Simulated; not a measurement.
The system is MoSe2.

```
CELL_PARAMETERS angstrom
1.93209 1.11549 5.84144
-1.93209 1.11549 5.84144
0.00000 -2.23099 5.84144
ATOMIC_POSITIONS crystal
Mo 0.00000 0.00000 0.00000
Se 0.25200 0.25200 0.25200
Se 0.74800 0.74800 0.74800
```

The cell was built by a generator and needn't be a form met in nature.

Program: an electronic-structure code. Alike in all runs: task single point; potentials or basis built-in PAW; cell as given; k mesh 6 × 6 × 6; cutoff (eV) 420; smearing gaussian 0.05 eV. Hardware: 2 threads of Arm Neoverse V1, with other jobs on the host.

Task: Order these runs on this cell by their wall time, lowest first.
A. level PBEsol+U; spin off; U Mo d U = 3 eV
B. level PBE+U; spin collinear, ferromagnetic start; U Mo d U = 8 eV; fixed moment (μB) 1
C. level PBE+U; spin non-collinear, random start, SOC; U Mo d U = 6 eV

Result: A (4.8 s), C (210 s), B (480 s).

Caveats: the magnetic or orbital state may not be the lowest (some runs); U without spin polarisation on a metal has little footing (some runs); moments are unreliable in this version under spin-orbit coupling with a hybrid or U, so they aren't listed (some runs); the total moment is fixed, so each spin has its own Fermi level (some runs).
